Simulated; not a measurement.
Stability test of a NbRe3 cell

Theory: DFT PBE, scalar-relativistic, plane waves, PAW. Cutoff 420 eV; k points 12×12×12 on the computed 4-atom cell (Γ-centred); Gaussian smearing, width 0.10 eV; no spin polarisation.

The cell below (4 atoms, Pm-3m (No. 221)) is relaxed within its symmetry. It is a trial structure, and others of NbRe3 can lie lower.

```xyz
4
Lattice="3.9790 0.0000 0.0000 0.0000 3.9790 0.0000 0.0000 0.0000 3.9790" Properties=species:S:1:pos:R:3 pbc="T T T"
Nb    0.0000    0.0000    0.0000
Re    0.0000    1.9895    1.9895
Re    1.9895    0.0000    1.9895
Re    1.9895    1.9895    0.0000
```

For the test a repeat of it with 8 atoms was strained at random by about 1.5 %, the atoms were moved at random (σ = 0.10 Å), and all was relaxed without symmetry on a coarse k mesh with 0.1 eV smearing.

For metals, differences of a few meV/atom aren't resolved. Spin–orbit coupling is left out.

What happens?

It returns to Pm-3m (No. 221), within 1 meV/atom of the start's energy. So it is a local minimum, stable against the distortions that fit this cell and this draw; softer or longer ones aren't excluded.

Cost: 3 runs of about 4 core-minutes in all, on Intel Xeon 6975P-C (Granite Rapids) (shared hosts).